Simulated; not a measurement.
## V started on a B site in zincblende BN, 64 atoms, charge −1

Theory: DFT, PBEsol, PAW, plane waves.

Command:

```sh
dft run in.yaml --threads 8 --pin off --max-ram 118750MiB --runs-dir r --events-out ev --progress --plain --backend cuda --devices 0, --max-vram 170GiB
```

The input less its lattice and atoms (starting moments on atoms near the defect: 1 μB in all):

```yaml
crystal:
  symmetry: { detect: false }
kpoints:
  mp_grid: { grid: [1, 1, 1], shift: [0.25, 0.25, 0.25] }
hamiltonian:
  xc: pbesol
total_charge: -1
magnetization:
  spin_polarized: true
  initial_magnetization: 1
  spin_locking: { lock_magnetization: hard }
scf:
  occupations: { method: fermi_dirac, width: 0.01 }
relax:
  f_tol: 0.03
  max_steps: 80
  escape_saddle: false
  adjacent_minimum: "off"
output:
  forces: true
  eigenvalues: true
  populations: true
  charged_corrections: { epsilon: 7.1 }
```

Start:

```
B V N
1.0
     7.21159    0.00000    0.00000
     0.00000    7.21159    0.00000
     0.00000    0.00000    7.21159
B V N
31 1 32
Direct
  0.99975 0.99409 0.99908
  0.99952 0.00631 0.50066
  0.99731 0.50056 0.00178
  0.00134 0.49445 0.49902
  0.49852 0.00128 0.99985
  0.50205 0.00178 0.50280
  0.49973 0.49751 0.99948
  0.24808 0.25297 0.00125
  0.24890 0.24740 0.49797
  0.24949 0.74780 0.00005
  0.25044 0.75018 0.49903
  0.74930 0.24821 0.00034
  0.74512 0.25187 0.50163
  0.75019 0.75094 0.00052
  0.74828 0.75281 0.49685
  0.25254 0.00031 0.24553
  0.25088 0.00057 0.74933
  0.24695 0.50775 0.25464
  0.24965 0.49929 0.75375
  0.75296 0.99624 0.25088
  0.75008 0.00164 0.74649
  0.75552 0.50179 0.24918
  0.74712 0.50380 0.74956
  0.99922 0.24458 0.24773
  0.00144 0.25194 0.75021
  0.00256 0.75075 0.24837
  0.99638 0.75479 0.74918
  0.50339 0.25292 0.25044
  0.49574 0.24756 0.74659
  0.49937 0.75247 0.25096
  0.50022 0.74920 0.75058
  0.50128 0.50203 0.49571
  0.12431 0.12671 0.12811
  0.12948 0.12410 0.62718
  0.11938 0.62241 0.12014
  0.12814 0.62351 0.62373
  0.62540 0.12066 0.12637
  0.62315 0.12392 0.62763
  0.62108 0.62765 0.12890
  0.62379 0.62664 0.62755
  0.37550 0.37350 0.12507
  0.37272 0.37626 0.62367
  0.37271 0.87767 0.12936
  0.37899 0.87191 0.62713
  0.87311 0.37889 0.12756
  0.87207 0.37855 0.61823
  0.87646 0.87595 0.12661
  0.88142 0.87465 0.62823
  0.37432 0.12561 0.37693
  0.37573 0.12580 0.88107
  0.37763 0.62857 0.37654
  0.37806 0.62540 0.86898
  0.87241 0.12397 0.37968
  0.87404 0.12556 0.87969
  0.87983 0.62675 0.37586
  0.87179 0.62756 0.87292
  0.12764 0.37747 0.37324
  0.12310 0.37430 0.87539
  0.12712 0.87468 0.37237
  0.12281 0.87711 0.86968
  0.62691 0.37352 0.37781
  0.62456 0.37650 0.87629
  0.62289 0.87352 0.37225
  0.62620 0.87583 0.87614
```

Steps:

| step | energy less the first (eV) | largest force component (eV/Å) |
| --- | --- | --- |
| start | 0.000 | 11.049 |
| 1 | -6.277 | 4.848 |
| 2 | -8.311 | 0.610 |
| 3 | -8.378 | 0.108 |
| 4 | -8.380 | 0.090 |
| 5 | -8.381 | 0.072 |
| 6 | -8.381 | 0.062 |
| 7 | -8.383 | 0.115 |
| 8 | -8.384 | 0.147 |
| 9 | -8.387 | 0.181 |
| 10 | -8.390 | 0.184 |
| 11 | -8.394 | 0.123 |
| 12 | -8.399 | 0.057 |
| 13 | -8.400 | 0.057 |
| 14 | -8.401 | 0.027 |

A structure on the way, about -8.31 eV from the start:

```
B V N
1.0
     7.21159    0.00000    0.00000
     0.00000    7.21159    0.00000
     0.00000    0.00000    7.21159
B V N
31 1 32
Direct
  0.99975 0.00064 0.00128
  0.00063 0.00051 0.50162
  0.99918 0.50004 0.00096
  0.99932 0.49989 0.50180
  0.49971 0.00014 0.00050
  0.49925 0.99925 0.50137
  0.49918 0.49963 0.00164
  0.24960 0.25014 0.00244
  0.24681 0.24739 0.50574
  0.24907 0.75014 0.00026
  0.24509 0.75326 0.49888
  0.74979 0.25022 0.00014
  0.75344 0.24501 0.49834
  0.74895 0.75024 0.00255
  0.75551 0.75598 0.50628
  0.24925 0.00060 0.24917
  0.24999 0.99953 0.74891
  0.24537 0.50429 0.24463
  0.24463 0.49651 0.75226
  0.75007 0.99953 0.24839
  0.74968 0.00039 0.74863
  0.75413 0.49664 0.24368
  0.75426 0.50337 0.75334
  0.00051 0.25029 0.24879
  0.99906 0.25060 0.74868
  0.99925 0.75067 0.24863
  0.00053 0.74972 0.74830
  0.50445 0.24559 0.24511
  0.49573 0.24640 0.75169
  0.49542 0.75484 0.24296
  0.50279 0.75528 0.75340
  0.50433 0.50445 0.49807
  0.12520 0.12553 0.12527
  0.12183 0.12243 0.62610
  0.12063 0.62616 0.12100
  0.12320 0.62548 0.62558
  0.62587 0.12162 0.12082
  0.62512 0.12406 0.62530
  0.62476 0.62526 0.12481
  0.64776 0.64846 0.64779
  0.37480 0.37588 0.12574
  0.35480 0.35614 0.64489
  0.37404 0.87939 0.12112
  0.37456 0.87620 0.62549
  0.87875 0.37448 0.12130
  0.87580 0.37502 0.62574
  0.87504 0.87551 0.12538
  0.87956 0.88014 0.62587
  0.37566 0.12490 0.37509
  0.37424 0.12229 0.87971
  0.35167 0.64658 0.35382
  0.37483 0.62537 0.87646
  0.87969 0.12162 0.37465
  0.87520 0.12559 0.87531
  0.87595 0.62548 0.37531
  0.87882 0.62599 0.87946
  0.12409 0.37563 0.37504
  0.12140 0.37520 0.87986
  0.12135 0.87983 0.37495
  0.12485 0.87555 0.87517
  0.64676 0.35252 0.35401
  0.62483 0.37531 0.87605
  0.62510 0.87649 0.37501
  0.62513 0.87965 0.87922
```

End:

```xyz
64
Lattice="7.2116 0.0000 0.0000 0.0000 7.2116 0.0000 0.0000 0.0000 7.2116" Properties=species:S:1:pos:R:3 pbc="T T T"
B     7.2080    0.0015    7.2107
B     0.0042    0.0024    3.6077
B     0.0042    3.6098    0.0003
B     7.2034    3.6059    3.6031
B     3.6024    0.0030    0.0010
B     3.5986    0.0003    3.6043
B     3.5987    3.6071    7.2087
B     1.7983    1.8035    0.0038
B     1.7732    1.7963    3.6233
B     1.7969    5.4118    7.2054
B     1.7663    5.4286    3.5812
B     5.4054    1.8019    7.2024
B     5.4359    1.7671    3.5815
B     5.4080    5.4152    0.0070
B     5.4383    5.4520    3.6308
B     1.7987    0.0063    1.8012
B     1.7964    7.2078    5.4096
B     1.7729    3.6252    1.7938
B     1.7671    3.5834    5.4260
B     5.4053    7.2050    1.7992
B     5.4080    0.0096    5.4128
B     5.4362    3.5839    1.7647
B     5.4380    3.6332    5.4496
B     0.0004    1.8010    1.7983
B     7.2056    1.8019    5.4094
B     7.2057    5.4116    1.7997
B     0.0019    5.4156    5.4131
B     3.6242    1.7744    1.7721
B     3.5706    1.7905    5.4245
B     3.5710    5.4272    1.7875
B     3.6318    5.4502    5.4481
V     3.6932    3.6136    3.6126
N     0.9011    0.9052    0.9027
N     0.8791    0.8808    4.5107
N     0.8792    4.5125    0.8786
N     0.8904    4.5108    4.5080
N     4.5066    0.8795    0.8772
N     4.5007    0.9030    4.5067
N     4.5007    4.5094    0.8999
N     4.6822    4.6866    4.6846
N     2.7043    2.7098    0.9008
N     2.5470    2.5795    4.6360
N     2.7009    6.3362    0.8803
N     2.7052    6.3128    4.5099
N     6.3358    2.7061    0.8708
N     6.3087    2.7093    4.5093
N     6.3084    6.3136    0.9035
N     6.3397    6.3462    4.5118
N     2.7047    0.9035    2.7075
N     2.7005    0.8826    6.3338
N     2.5469    4.6375    2.5774
N     2.7059    4.5121    6.3100
N     6.3354    0.8732    2.7038
N     6.3085    0.9059    6.3112
N     6.3088    4.5117    2.7071
N     6.3397    4.5139    6.3438
N     0.8865    2.7087    2.7060
N     0.8793    2.7044    6.3367
N     0.8795    6.3388    2.7025
N     0.9001    6.3148    6.3122
N     4.6733    2.5432    2.5412
N     4.5025    2.7113    6.3135
N     4.5025    6.3165    2.7085
N     4.5097    6.3442    6.3419
```

The run converged.

Time: 26 s of wall time on one NVIDIA GB200 with 8 processor threads, on a host shared with other runs; peak host memory 1.7 GiB.

Question: How much energy did the relaxation gain, and which atom moved most?

Answer: 8.40 eV in 14 steps, from a start with small random displacements; atom 40 (N) moved 0.30 Å, the median atom 0.04 Å (drift of the whole cell removed).

The moment started at 1 μB and ended at 1.0 μB; no other spin state is shown. The one k point has no symmetry partners, which can distort the end along one axis.
